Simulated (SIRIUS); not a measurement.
ReS2 under changes of volume

One of the cells (16.266 Å³/atom); the others are scaled copies at fixed shape and fractional positions:

```xyz
3
Lattice="0.0000 2.9004 2.9004 2.9004 0.0000 2.9004 2.9004 2.9004 0.0000" Properties=species:S:1:pos:R:3 pbc="T T T"
Re    0.0000    0.0000    0.0000
S     1.4502    1.4502    1.4502
S     4.3506    4.3506    4.3506
```

The cell was built by a generator and needn't be a form met in nature.

```yaml
Program: SIRIUS 7.10.0
Functional: PBE
Potentials_or_basis: PseudoDojo 0.4.1 PBE standard (scalar relativistic)
Cutoff: 983 eV
Density_cutoff: 3932 eV
k_mesh: 8 × 8 × 8
Occupations: fermi-dirac, width 0.05 eV
Spin: no spin polarisation
```

```csv
volume (Å³/atom),energy over the lowest point (meV/atom),pressure (GPa)
14.990,29.89,12.0
15.309,10.75,7.5
15.628,0.00,3.5
16.266,?,?
16.585,9.54,-6.0
16.904,24.19,-8.6
```

Q: What does the run at 16.266 Å³/atom give?

A: Energy over the lowest point 0.18 meV/atom; pressure -3.2 GPa.

Worked out: A Birch-Murnaghan fit of order 3 (a polynomial in V^(-2/3)) to the other rows has its minimum at 15.94 Å³/atom with B0 = V·E''(V) = 168 GPa and B' = 4.8. It gives 0.18 meV/atom at 16.266 Å³/atom, against the run's 0.18, and -dE/dV = -3.3 GPa, against -3.2.

Energies are extrapolated to zero smearing.

Time and hardware: 6 timed runs behind this (PBE single point; inputs of 3 atoms) took 56 to 60 s of wall time each (median 58 s), on one thread of Arm Neoverse V2. The hosts were shared, so the times are rough.
